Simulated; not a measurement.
**V₂O₅ at a changed volume — coordination and ¹⁷O quadrupole coupling**

Cell: a refined structure from the COD, relaxed with PBE at fixed cell and then changed (volume scaled by 1.06, ions relaxed).

Space group Pmmn:1 (No. 59); a = 3.6339, b = 11.7378, c = 4.4537 Å.

| site | Wyckoff | site symmetry | x | y | z |
| --- | --- | --- | --- | --- | --- |
| V | 4e | m.. | 0.0000 | 0.8520 | 0.1042 |
| O5 | 4e | m.. | 0.0000 | 0.8552 | 0.4595 |
| O9 | 4e | m.. | 0.0000 | 0.6822 | 0.9930 |
| O13 | 2a | mm2 | 0.0000 | 0.0000 | 0.9999 |

One atom of each set is listed.

All values are calculated (DFT, PBE, plane waves and PAW, scalar-relativistic, 420 eV cutoff, Γ-centred 7×2×6 k-points, Fermi–Dirac smearing 0.02 eV), not measured.

Q(¹⁷O) = -25.58 mb.

Q: Rank these O sites by |C_Q|, smallest first.
A. O9: 3 V at 1.91–2.05 Å
B. O13: 2 V at 1.80 Å, angle 150°
C. O5: 1 V at 1.58 Å

A: C (0.765 MHz, η = 0.73), A (3.42 MHz, η = 0.70), B (3.88 MHz, η = 0.02).

At O13 V_zz points along the bisector of its two bonds (within 1°). Like point charges on the first shell alone (each adding as 1/d³) would give another order (O9 < O5 < O13): the covalent part of each bond and the atoms beyond the first shell count as well.

The run behind this (14 atoms in its input) took 42 s on 4 threads of Intel Xeon Platinum 8259CL (Skylake/Cascade Lake), with a peak memory of 0.89 GiB. Launch command: `dft run input.yaml --threads 4 --pin off --max-ram 8192MiB --backend cpu --events-out ev --progress --plain --runs-dir out`. The host was shared, so the time is rough. The program was a development build.
